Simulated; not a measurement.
The cell below belongs to a search over invented structures; it isn't taken from experiment.

Input and command of a plane-wave DFT calculation:

```yaml
crystal:
  lattice:
    - [3.8082287495, 0.0, 0.0]
    - [-1.9041143747, 3.2980228405, 0.0]
    - [0.0, 0.0, 3.5705758519]
  atoms:
    - { symbol: Hf, position: [0.0, 0.0, 0.5] }
    - { symbol: B, position: [0.6666666667, 0.3333333333, 0.0] }
    - { symbol: F, position: [0.6666666667, 0.3333333333, 0.5] }
basis:
  ecutwfc: 420
kpoints:
  mp_grid: { grid: [12, 12, 14] }
hamiltonian:
  xc: pbe
scf:
  occupations: { method: gaussian, width: 0.1 }
output:
  forces: true
  stress: true
  eigenvalues: true
relax:
  adjacent_minimum: "off"
  f_tol: 0.01
  max_steps: 80
  cell: { stress_tol: 0.05 }
```

```bash
dft run input.yaml --threads 1 --pin off --max-ram 2560MiB --backend cpu --events-out ev --progress --plain --runs-dir out
```

Processor: Arm Neoverse V1, 1 thread, on a host shared with other jobs.

Q: Estimate time, memory and problem size.

A: About 87 s, peak memory 0.45 GiB. It solves 22 bands at 152 k points (after reduction by symmetry) with about 875 plane waves (on the last cell), in 34 SCF iterations over 5 ionic steps.
